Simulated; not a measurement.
ZrS2, CdCl2 type (r2SCAN+rVV10 geometry), in the program:

```
Zr S
1.0
     1.83946    1.06201    5.98935
    -1.83946    1.06201    5.98935
     0.00000   -2.12402    5.98935
Zr S
1 2
Direct
  0.00000 0.00000 0.00000
  0.25323 0.25323 0.25323
  0.74677 0.74677 0.74677
```

G0W0@PBE with 384 empty bands, a screening cutoff of 180 eV and a 6×6×6 mesh (PAW, contour deformation) gives 1.748 eV over the mesh points, from a PBE gap of 0.851 eV; it sums over 396 bands with 361 plane waves in the screening and a wave cutoff of 420 eV. The G0W0 figures hold for the stated bands, cutoff and mesh and aren't extrapolated. These are computed values for a spin-unpolarised cell that may be hypothetical; none is a measurement.

Problem. Estimate the gap with empty bands 159, screening cutoff 100 eV.

Solution. 1.673 eV (-0.075 eV), from a Kohn-Sham gap of 0.851 eV.

Problem. Another run gave a Kohn-Sham gap of 1.156 eV and a G0W0 gap of 1.888 eV, summing over 396 bands with 361 plane waves in the screening and a wave cutoff of 500 eV. What was changed?

Solution. Starting point r2SCAN, with them a wave cutoff of 500 eV. The Kohn-Sham gap has moved while bands and screening basis stay; the higher wave cutoff is that of a meta-GGA.

Problem. Another run gave a Kohn-Sham gap of 0.851 eV and a G0W0 gap of 1.767 eV, summing over 758 bands with 669 plane waves in the screening and a wave cutoff of 420 eV. What was changed?

Solution. Empty bands 746, screening cutoff 260 eV. The counts of bands and plane waves show that both rose or fell; the cutoff follows only within a few eV.

The runs are scalar-relativistic, without spin-orbit coupling.

Timing: 4 timed runs behind this (inputs of 3 atoms) took 47 s to 2.2 min of wall time each, on one NVIDIA H100 GPU, with 2 threads of AMD EPYC 7R13 (Zen 3). The hosts were shared, and the program was a development build.
